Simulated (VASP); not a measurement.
# Dynamics of TiSi2 at finite temperature

Aim: follow TiSi2 in time and read averages from the run. The start is a computed cell from the Materials Project.

Program: VASP 6.6.1. Level of theory: PBE with D3(BJ); plane waves and PAW (Ti, Si). Results are calculated unless marked as measured.

## Step 1: The structure

Symmetry: Cmcm, No. 63, orthorhombic system. The conventional cell has a = 3.530 Å, b = 13.519 Å, c = 3.565 Å, α = 90.00°, β = 90.00°, γ = 90.00°. Nearest to Ti lie 10 Si at 2.58 to 2.81 Å. Si has 4 Si at 2.51 Å and 4 Ti at 2.66 to 2.67 Å nearest. Nearest to Si lie 2 Si at 2.38 Å and 6 Ti at 2.58 to 2.81 Å. Farther neighbours are not listed.

## Step 2: Relax the host

The later steps need the crystal at this functional's own lattice; a raised cutoff keeps the stress reliable while the cell changes.

Contents of INCAR:

```
SYSTEM = TiSi2
PREC = Accurate
ENCUT = 350
EDIFF = 1E-06
NELM = 120
ISMEAR = 0
SIGMA = 0.1
LREAL = .FALSE.
ALGO = Normal
GGA = PE
IVDW = 12
NBANDS = 18
LASPH = .TRUE.
LORBIT = 11
LWAVE = .FALSE.
LCHARG = .FALSE.
KPAR = 4
IBRION = 2
NSW = 40
ISIF = 3
EDIFFG = -0.02
POTIM = 0.4
```

Contents of POSCAR:

```
TiSi2
1.0
    1.7651050250     -6.7592815350      0.0000000000
    1.7651050250      6.7592815350      0.0000000000
    0.0000000000      0.0000000000      3.5651739700
Ti Si
2 4
Direct
    0.1031180800      0.8968819200      0.2500000000
    0.8968819200      0.1031180800      0.7500000000
    0.7503148200      0.2496851800      0.2500000000
    0.2496851800      0.7503148200      0.7500000000
    0.4417485500      0.5582514500      0.2500000000
    0.5582514500      0.4417485500      0.7500000000
```

Contents of KPOINTS:

```
Automatic mesh
0
Gamma
6 6 5
0 0 0
```

Potentials, in the order of the species: Ti and Si (PBE family, release 64).

Command:

```sh
> mpirun -np 4 vasp_std
```

The program printed:

```text
[banner, memory and clock lines left out]
running    4 mpi-ranks, on    1 nodes
 distrk:  each k-point on    1 cores,    4 groups
 distr:  one band on    1 cores,    1 groups

 POSCAR found type information on POSCAR TiSi
 POSCAR found :  2 types and       6 ions
 LDA part: xc-table for (Slater+PW92), standard interpolation
 POSCAR, INCAR and KPOINTS ok, starting setup
 FFT: planning ... GRIDC
 FFT: planning ... GRID_SOFT
 FFT: planning ... GRID
 WAVECAR not read
 entering main loop
       N       E                     dE             d eps       ncg     rms          rms(c)
DAV:   1     0.900888598455E+02    0.90089E+02   -0.69348E+03  1404   0.855E+02
DAV:   2    -0.319948459961E+02   -0.12208E+03   -0.11867E+03  1436   0.205E+02
DAV:   3    -0.441102369142E+02   -0.12115E+02   -0.11759E+02  2016   0.613E+01
DAV:   4    -0.443823161766E+02   -0.27208E+00   -0.26881E+00  1894   0.948E+00
DAV:   5    -0.443859909173E+02   -0.36747E-02   -0.36714E-02  1966   0.119E+00    0.247E+01
DAV:   6    -0.413434282206E+02    0.30426E+01   -0.39470E+01  2042   0.381E+01    0.713E+00
DAV:   7    -0.407973075584E+02    0.54612E+00   -0.11230E+01  2050   0.244E+01    0.824E+00
DAV:   8    -0.405643781676E+02    0.23293E+00   -0.16208E+00  1936   0.941E+00    0.635E-01
DAV:   9    -0.405635528328E+02    0.82533E-03   -0.51988E-02  1908   0.156E+00    0.504E-01
DAV:  10    -0.405635361745E+02    0.16658E-04   -0.13366E-03  1940   0.261E-01    0.178E-01
DAV:  11    -0.405635479514E+02   -0.11777E-04   -0.35838E-04  1918   0.150E-01    0.461E-02
DAV:  12    -0.405635429080E+02    0.50434E-05   -0.10949E-04  2036   0.777E-02    0.161E-02
DAV:  13    -0.405635394017E+02    0.35063E-05   -0.67999E-06  1850   0.182E-02    0.622E-03
DAV:  14    -0.405635388925E+02    0.50912E-06   -0.50411E-07   924   0.488E-03
   1 F= -.43749522E+02 E0= -.43745833E+02  d E =-.437495E+02
 curvature:   0.00 expect dE= 0.000E+00 dE for cont linesearch  0.000E+00
 trial: gam= 0.00000 g(F)=  0.244E-02 g(S)=  0.114E+00 ort = 0.000E+00 (trialstep = 0.100E+01)
 search vector abs. value=  0.117E+00
 bond charge predicted
       N       E                     dE             d eps       ncg     rms          rms(c)
DAV:   1    -0.404671888348E+02    0.96351E-01   -0.17121E+00  1424   0.101E+01    0.256E+00
DAV:   2    -0.404497067160E+02    0.17482E-01   -0.40284E-02  1900   0.119E+00    0.163E+00
DAV:   3    -0.404425482544E+02    0.71585E-02   -0.40846E-02  1844   0.160E+00    0.379E-01
DAV:   4    -0.404402045783E+02    0.23437E-02   -0.14564E-02  1902   0.876E-01    0.132E-01
DAV:   5    -0.404402255809E+02   -0.21003E-04   -0.29176E-04  1722   0.113E-01    0.145E-01
DAV:   6    -0.404402264471E+02   -0.86620E-06   -0.80669E-06  1944   0.180E-02
   2 F= -.43784674E+02 E0= -.43781872E+02  d E =-.351516E-01
 trial-energy change:   -0.035152  1 .order   -0.032879   -0.116557    0.050799
 step:   0.7131(harm=  0.6965)  dis= 0.00486  next Energy=   -43.791907 (dE=-0.424E-01)
 bond charge predicted
       N       E                     dE             d eps       ncg     rms          rms(c)
DAV:   1    -0.404959431033E+02   -0.55718E-01   -0.13701E-01  1438   0.290E+00    0.706E-01
DAV:   2    -0.404947034748E+02    0.12396E-02   -0.25169E-03  1900   0.295E-01    0.438E-01
DAV:   3    -0.404941058989E+02    0.59758E-03   -0.23386E-03  1848   0.374E-01    0.996E-02
DAV:   4    -0.404939953407E+02    0.11056E-03   -0.67951E-04  1904   0.191E-01    0.352E-02
DAV:   5    -0.404939956247E+02   -0.28400E-06   -0.14470E-05  1740   0.251E-02    0.362E-02
DAV:   6    -0.404939955755E+02    0.49126E-07   -0.18840E-07   878   0.339E-03
   3 F= -.43791924E+02 E0= -.43788865E+02  d E =-.424015E-01
 curvature:  -0.35 expect dE=-0.357E-02 dE for cont linesearch -0.296E-07
 trial: gam= 0.08905 g(F)=  0.597E-02 g(S)=  0.431E-02 ort =-0.997E-04 (trialstep = 0.943E+00)
 search vector abs. value=  0.112E-01
 bond charge predicted
       N       E                     dE             d eps       ncg     rms          rms(c)
DAV:   1    -0.404959398241E+02   -0.19442E-02   -0.13166E-01  1446   0.199E+00    0.157E-01
DAV:   2    -0.404959915279E+02   -0.51704E-04   -0.92287E-03  1962   0.746E-01    0.174E-01
DAV:   3    -0.404957955783E+02    0.19595E-03   -0.83189E-04  1844   0.224E-01    0.855E-02
DAV:   4    -0.404956868420E+02    0.10874E-03   -0.32795E-04  1776   0.975E-02    0.149E-02
DAV:   5    -0.404956864057E+02    0.43640E-06   -0.27177E-05  1752   0.363E-02    0.127E-02
DAV:   6    -0.404956861636E+02    0.24204E-06   -0.20436E-06  1254   0.819E-03
   4 F= -.43799323E+02 E0= -.43796847E+02  d E =-.739891E-02
 trial-energy change:   -0.007399  1 .order   -0.007416   -0.009682   -0.005150
 step:   2.0699(harm=  2.0138)  dis= 0.02053  next Energy=   -43.802373 (dE=-0.104E-01)
 bond charge predicted
       N       E                     dE             d eps       ncg     rms          rms(c)
DAV:   1    -0.404919442612E+02    0.37421E-02   -0.18956E-01  1448   0.239E+00    0.188E-01
DAV:   2    -0.404920058166E+02   -0.61555E-04   -0.13094E-02  1960   0.886E-01    0.208E-01
DAV:   3    -0.404917247764E+02    0.28104E-03   -0.11800E-03  1872   0.266E-01    0.101E-01
DAV:   4    -0.404915632251E+02    0.16155E-03   -0.45543E-04  1784   0.114E-01    0.166E-02
DAV:   5    -0.404915629160E+02    0.30907E-06   -0.36490E-05  1766   0.422E-02    0.144E-02
DAV:   6    -0.404915625687E+02    0.34731E-06   -0.27677E-06  1390   0.943E-03
   5 F= -.43802168E+02 E0= -.43800152E+02  d E =-.102438E-01
 curvature:  -1.09 expect dE=-0.165E-02 dE for cont linesearch -0.190E-04
 ZBRENT: interpolating
 opt :   1.9857  next Energy=   -43.802186 (dE=-0.103E-01)
 bond charge predicted
       N       E                     dE             d eps       ncg     rms          rms(c)
DAV:   1    -0.404921078445E+02   -0.54493E-03   -0.10290E-03  1456   0.176E-01    0.138E-02
DAV:   2    -0.404921083851E+02   -0.54062E-06   -0.67024E-05  1974   0.633E-02    0.143E-02
DAV:   3    -0.404921069196E+02    0.14655E-05   -0.62705E-06  1836   0.194E-02    0.666E-03
DAV:   4    -0.404921061685E+02    0.75105E-06   -0.17768E-06   904   0.738E-03
   6 F= -.43802186E+02 E0= -.43800147E+02  d E =-.102618E-01
 curvature:  -1.07 expect dE=-0.145E-02 dE for cont linesearch -0.938E-08
 trial: gam= 0.10880 g(F)=  0.329E-03 g(S)=  0.103E-02 ort = 0.991E-05 (trialstep = 0.115E+01)
 search vector abs. value=  0.149E-02
 bond charge predicted
       N       E                     dE             d eps       ncg     rms          rms(c)
DAV:   1    -0.404966559275E+02   -0.45490E-02   -0.27597E-02  1420   0.905E-01    0.792E-02
DAV:   2    -0.404965879414E+02    0.67986E-04   -0.87528E-04  2030   0.214E-01    0.703E-02
DAV:   3    -0.404965599541E+02    0.27987E-04   -0.13464E-04  1940   0.798E-02    0.272E-02
DAV:   4    -0.404965500830E+02    0.98710E-05   -0.50909E-05  1912   0.450E-02    0.157E-02
DAV:   5    -0.404965479317E+02    0.21514E-05   -0.73766E-06  1860   0.211E-02    0.387E-03
DAV:   6    -0.404965475839E+02    0.34778E-06   -0.20844E-07   808   0.335E-03
   7 F= -.43803122E+02 E0= -.43801031E+02  d E =-.936123E-03
 trial-energy change:   -0.000936  1 .order   -0.000940   -0.001566   -0.000314
 step:   1.4478(harm=  1.4406)  dis= 0.00396  next Energy=   -43.803162 (dE=-0.977E-03)
 bond charge predicted
       N       E                     dE             d eps       ncg     rms          rms(c)
DAV:   1    -0.404974925203E+02   -0.94459E-03   -0.18351E-03  1424   0.233E-01    0.206E-02
DAV:   2    -0.404974877272E+02    0.47931E-05   -0.58141E-05  2038   0.552E-02    0.182E-02
DAV:   3    -0.404974854654E+02    0.22618E-05   -0.89803E-06  1912   0.206E-02    0.701E-03
DAV:   4    -0.404974845792E+02    0.88617E-06   -0.32366E-06  1374   0.117E-02
   8 F= -.43803161E+02 E0= -.43801051E+02  d E =-.974906E-03
 curvature:  -0.79 expect dE=-0.105E-03 dE for cont linesearch -0.122E-08
 trial: gam= 0.09974 g(F)=  0.173E-04 g(S)=  0.115E-03 ort = 0.152E-05 (trialstep = 0.121E+01)
 search vector abs. value=  0.148E-03
 reached required accuracy - stopping structural energy minimisation
```

It took 34 s on 4 MPI ranks of Intel Xeon 6975P-C (Granite Rapids), shared host; peak memory 0.99 GiB.

Lines that name or quote the potential files are left out of all logs, and their timing lines are given in words.

Parts of OUTCAR (step 2):

```text
ion  position               nearest neighbor table
   1  0.103  0.897  0.250-   6 2.58   6 2.58   6 2.58   6 2.58   3 2.66   3 2.66   4 2.67   4 2.67
                             5 2.81   5 2.81
   2  0.897  0.103  0.750-   5 2.58   5 2.58   5 2.58   5 2.58   4 2.66   4 2.66   3 2.67   3 2.67
                             6 2.81   6 2.81
   3  0.750  0.250  0.250-   4 2.51   4 2.51   4 2.51   4 2.51   1 2.66   1 2.66   2 2.67   2 2.67
                             5 3.13   5 3.13
   4  0.250  0.750  0.750-   3 2.51   3 2.51   3 2.51   3 2.51   2 2.66   2 2.66   1 2.67   1 2.67
                             6 3.13   6 3.13
   5  0.442  0.558  0.250-   6 2.38   6 2.38   2 2.58   2 2.58   2 2.58   2 2.58   1 2.81   1 2.81
                             3 3.13   3 3.13
   6  0.558  0.442  0.750-   5 2.38   5 2.38   1 2.58   1 2.58   1 2.58   1 2.58   2 2.81   2 2.81
                             4 3.13   4 3.13

  LATTYP: Found a base centered orthorhombic cell.
 ALAT       =     3.5302100500
 B/A-ratio  =     3.8293934011
 C/A-ratio  =     1.0099042039

 Subroutine GETGRP returns: Found  8 space group operations
 (whereof  4 operations were pure point group operations)

The static configuration has the point symmetry C_2h.
 The point group associated with its full space group is D_2h.

 Found     39 irreducible k-points:

   k-points           NKPTS =     39   k-points in BZ     NKDIM =     39   number of bands    NBANDS=     18

   dimension x,y,z NGX =    48 NGY =   48 NGZ =   24
   dimension x,y,z NGXF=    96 NGYF=   96 NGZF=   48

   ENCUT  =  350.0 eV  25.72 Ry    5.07 a.u.  10.66 10.66  5.44*2*pi/ulx,y,z

   NELECT =      24.0000    total number of electrons

 k-points in reciprocal lattice and weights: Automatic mesh
   0.00000000  0.00000000  0.00000000       0.006
   0.16666667  0.00000000  0.00000000       0.022
   0.33333333 -0.00000000  0.00000000       0.022
   0.50000000 -0.00000000  0.00000000       0.011
   0.16666667  0.16666667  0.00000000       0.011
   0.33333333  0.16666667  0.00000000       0.022
   0.50000000  0.16666667  0.00000000       0.022
  -0.33333333  0.16666667  0.00000000       0.022
  -0.16666667  0.16666667  0.00000000       0.011
[...]
-0.33333333  0.33333333  0.40000000       0.022
   0.50000000  0.50000000  0.40000000       0.011

 Edisp (eV)   -3.30657

 average (electrostatic) potential at core
       1 -20.9054       2 -20.9054       3 -81.0021       4 -81.0021       5 -80.9138
       6 -80.9138

 E-fermi :   8.7805

 k-point     1 :       0.0000    0.0000    0.0000
  band No.  band energies     occupation
    ...
      7       6.1751      2.00000
      8       6.2051      2.00000
      9       6.5804      2.00000
     10       6.7083      2.00000
     11       6.7759      2.00000
     12       9.1663      0.00000
     13       9.5593      0.00000
     14       9.6440      0.00000
     15       9.6534      0.00000
     16      10.0706      0.00000
    ...

 k-point     2 :       0.1667    0.0000    0.0000
  band No.  band energies     occupation
    ...
      8       6.0621      2.00000
      9       6.2781      2.00000
     10       7.2083      2.00000
     11       7.4707      2.00000
     12       8.6487      1.93768
     13       9.3584      0.00000
     14       9.6765      0.00000
     15       9.7827      0.00000
     16       9.8642      0.00000
     17      10.4949      0.00000
    ...

 k-point     3 :       0.3333   -0.0000    0.0000
  band No.  band energies     occupation
    ...
      8       6.2438      2.00000
      9       6.5588      2.00000
     10       7.4716      2.00000
     11       7.8162      2.00000
     12       7.8297      2.00000
     13       9.0411      0.00023
     14       9.4381      0.00000
     15       9.8795      0.00000
     16      10.3648      0.00000
     17      10.6477      0.00000
    ...

 Edisp (eV)   -3.30568

  Total      -0.01891    -0.09063    -0.09661     0.00000    -0.00000     0.00000
  in kB      -0.36907    -1.76919    -1.88607     0.00000    -0.00000     0.00000
  external pressure =       -1.34 kB  Pullay stress =        0.00 kB

  energy-cutoff  :      350.00
  volume of cell :       82.07
      direct lattice vectors                 reciprocal lattice vectors
     1.750164356 -6.614827322 -0.000000000     0.285687455 -0.075587763  0.000000000
     1.750164356  6.614827322  0.000000000     0.285687455  0.075587763 -0.000000000
     0.000000000  0.000000000  3.544558994     0.000000000 -0.000000000  0.282122544

 POSITION                                       TOTAL-FORCE (eV/Angst)
 -----------------------------------------------------------------------------------
      1.75016      5.26529      0.88614         0.000000     -0.013684     -0.000000
      1.75016     -5.26529      2.65842         0.000000      0.013684      0.000000
      1.75016     -3.31476      0.88614         0.000000      0.005059      0.000000
      1.75016      3.31476      2.65842         0.000000     -0.005059     -0.000000
      1.75016      0.79813      0.88614         0.000000      0.003351      0.000000
      1.75016     -0.79813      2.65842         0.000000     -0.003351     -0.000000
 -----------------------------------------------------------------------------------
    total drift:                                0.000000      0.000000      0.000000

  FREE ENERGIE OF THE ION-ELECTRON SYSTEM (eV)
  ---------------------------------------------------
  free  energy   TOTEN  =       -43.8031605468 eV

  energy  without entropy=      -43.7989404917  energy(sigma->0) =      -43.80105052

 reached required accuracy - stopping structural energy minimisation

 total charge
# of ion       s       p       d       tot
------------------------------------------
    1        0.424   0.666   2.880   3.969
    2        0.424   0.666   2.880   3.969
    3        0.747   0.903   0.000   1.650
    4        0.747   0.903   0.000   1.650
    5        0.771   0.928   0.000   1.700
    6        0.771   0.928   0.000   1.700
--------------------------------------------------
tot          3.883   4.995   5.760  14.638

[... 3 further parts left out ...]
```

The k-mesh is coarse for a metal. Dispersion corrections of this kind ignore metallic screening and tend to overbind metals. The data set Ti keeps the semicore shell frozen, which is cheaper and a little less accurate. The run keeps the 8 symmetry operations of its start, so it cannot find a distortion of lower symmetry.

Relaxation path:

```tsv
step	energy less that of the first step (eV)	largest force (eV/Å)	pressure (GPa)	volume (Å³)
1	0.0000	0.1765	-4.56	85.07
2	-0.0352	0.2641	2.41	81.16
3	-0.0424	0.2413	0.24	82.27
4	-0.0498	0.1389	0.17	82.13
5	-0.0526	0.0529	0.11	81.95
6	-0.0527	0.0558	0.11	81.97
7	-0.0536	0.0086	-0.09	82.05
8	-0.0536	0.0137	-0.13	82.07
```

```tsv
conventional cell, symmetrised	before	after	change
a (Å)	3.530	3.500	-0.8 %
b (Å)	13.519	13.230	-2.1 %
c (Å)	3.565	3.545	-0.6 %
volume (Å³/atom)	14.18	13.68	-3.5 %
```

The atoms that moved most (Å, as changes of fractional coordinates times the final cell):

```tsv
atom	dx	dy	dz	length
Si6	0.000	-0.027	0.000	0.027
Si5	0.000	0.027	0.000	0.027
Ti1	0.000	0.015	0.000	0.015
Ti2	0.000	-0.015	0.000	0.015
```

The relaxed structure:

```xyz
6
Lattice="1.7502 -6.6148 0.0000 1.7502 6.6148 0.0000 0.0000 0.0000 3.5446" Properties=species:S:1:pos:R:3 pbc="T T T"
Ti    1.7502    5.2653    0.8861
Ti    1.7502   -5.2653    2.6584
Si    1.7502   -3.3148    0.8861
Si    1.7502    3.3148    2.6584
Si    1.7502    0.7981    0.8861
Si    1.7502   -0.7981    2.6584
```

This step gave:

| Quantity | Value |
| --- | --- |
| electronic cycles | 52 |
| electrons | 24 |
| free energy (TOTEN) | -43.80 eV |
| energy at zero smearing | -43.80 eV |
| Fermi energy | 8.780 eV |
| labelled metallic, from the levels on this mesh | yes |

The run ended after 8 ionic steps, 0.054 eV below its first step, once forces and stress met EDIFFG = -0.02.

(Continued in part 2 of 3.)

[Lines on the potential files, build, host, timing and source positions are cut from VASP's logs without a mark.]

[Logs are printed without paths, hosts, clocks, repeated set-up lines and the standing remarks that a program may print on its own settings, such as how far it seeks lower states.]

[Hosts, paths, dates, database ids (printed as entryN), source tags and the programs' standing remarks are cut or masked in the printed files.]

[Runs that stopped without an error message from VASP are left out.]
